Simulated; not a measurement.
Equation of state of carbon, lonsdaleite

The calculation used DFT, RPBE, plane waves (420 eV) with PAW, scalar-relativistic. The PAW files were generated under PBE, with cores re-solved for the functional.

The cell is scaled uniformly from the relaxed one, with fractional coordinates and shape fixed. Energies are extrapolated to zero smearing, pressures are those at the given smearing. Because the bonds are stretched with the cell, B₀ of this curve lies above the true bulk modulus of such a structure. Magnetic state: spin not included.

| V (Å³/atom) | E − E₀ (meV/atom) | P (GPa) |
| --- | --- | --- |
| 5.096 | 133.0 | 67.81 |
| 5.327 | 55.2 | 40.77 |
| 5.559 | 12.9 | 18.44 |
| 5.791 | 0.0 | -0.01 |
| 6.022 | 11.4 | -15.29 |
| 6.254 | 42.9 | -27.92 |
| 6.485 | 91.0 | -38.34 |

Q: Fit a third-order Birch-Murnaghan equation.

A: V₀ = 5.79 Å³/atom, B₀ = 419 GPa, B₀′ = 3.7.

Time and hardware: 7 timed runs behind this (RPBE equation of state; inputs of 4 atoms) needed 0.62 to 0.99 s of wall time each (median 0.69 s), on 2 threads of Intel Xeon Platinum 8488C (Sapphire Rapids). The hosts were shared with other jobs. The program was a development build.
